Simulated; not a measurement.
All numbers below come from DFT PBE, scalar-relativistic, plane waves, PAW. All cells share a 420 eV cutoff and Γ-centred k meshes spaced at most about 0.3 Å⁻¹ (about 0.25 or finer for metals, 2π included). Spin is collinear in cells that carry moments; the others ran without spin or lost their moments.

Each guess is relaxed in cell and atoms at zero pressure, on a coarse mesh first where it starts far from rest and then on a converged one. The steps can't lower the symmetry of the start, but it can rise. Energies are static (0 K, no zero-point motion).

Two unrelaxed guesses for TiW₂C₃:

Guess 1.

```yaml
crystal:
  lattice:
    - [2.81863, 1.62734, 3.17444]
    - [-2.81863, 1.62734, 3.17444]
    - [0.00000, -3.25467, 3.17444]
  atoms:
    - { symbol: Ti, position: [0.50000, 0.50000, 0.50000] }
    - { symbol: W, position: [0.83333, 0.83333, 0.83333] }
    - { symbol: W, position: [0.16667, 0.16667, 0.16667] }
    - { symbol: C, position: [0.33333, 0.66667, 0.00000] }
    - { symbol: C, position: [0.66667, 0.00000, 0.33333] }
    - { symbol: C, position: [0.00000, 0.33333, 0.66667] }
```

Guess 2.

```yaml
crystal:
  lattice:
    - [3.25401, 0.00000, 0.00000]
    - [-1.62700, 2.81805, 0.00000]
    - [0.00000, 0.00000, 9.52725]
  atoms:
    - { symbol: Ti, position: [0.00000, 0.00000, 0.50000] }
    - { symbol: W, position: [0.00000, 0.00000, 0.83333] }
    - { symbol: W, position: [0.00000, 0.00000, 0.16667] }
    - { symbol: C, position: [0.66667, 0.33333, 0.00000] }
    - { symbol: C, position: [0.66667, 0.33333, 0.33333] }
    - { symbol: C, position: [0.66667, 0.33333, 0.66667] }
```

Task: Where do they end, and which end is lower?

Result: Guess 2 ends lower, by 59 meV/atom. Guess 1: R32 at 14.6 Å³/atom → R32 at 10.5 Å³/atom; Guess 2: P-6m2 at 14.6 Å³/atom → P-6m2 at 10.6 Å³/atom. Counting C atoms around Ti and W (those within 1.25 times the shortest such distance or 1.15 times the sum of covalent radii), the end of guess 1 and the end of guess 2 both have Ti 6, W 6. End of guess 1. Conventional cell: a = 5.099 Å, c = 8.430 Å. Ti has 6 C at 2.22 Å and 8 W at 2.80–2.94 Å; around W lie 6 C at 2.19–2.21 Å, 4 Ti at 2.80–2.94 Å and 4 W at 2.83–2.94 Å; C has 4 W at 2.19–2.21 Å and 2 Ti at 2.22 Å. End of guess 2. Conventional cell: a = 2.948 Å, c = 8.448 Å. Ti has 6 C at 2.24 Å, 2 W at 2.80 Å and 6 Ti at 2.95 Å; around W lie 6 C at 2.17–2.22 Å, 1 Ti at 2.80 Å and 7 W at 2.85–2.95 Å; C on a site of symmetry 3m has 3 W at 2.17 Å and 3 Ti at 2.24 Å; 1 more site not described.

Ends held by symmetry can be saddle points. Neither end is the lowest form computed: that has Ti and W ordered on rock salt sites, space group P-3m1 (No. 164) and lies 33 meV/atom below the better end. Spin–orbit coupling, which can matter for W, is left out. The magnetic state reached may not be the lowest. Some structure types and database cells were kept out of the candidates from the start, so a known form may be missing.
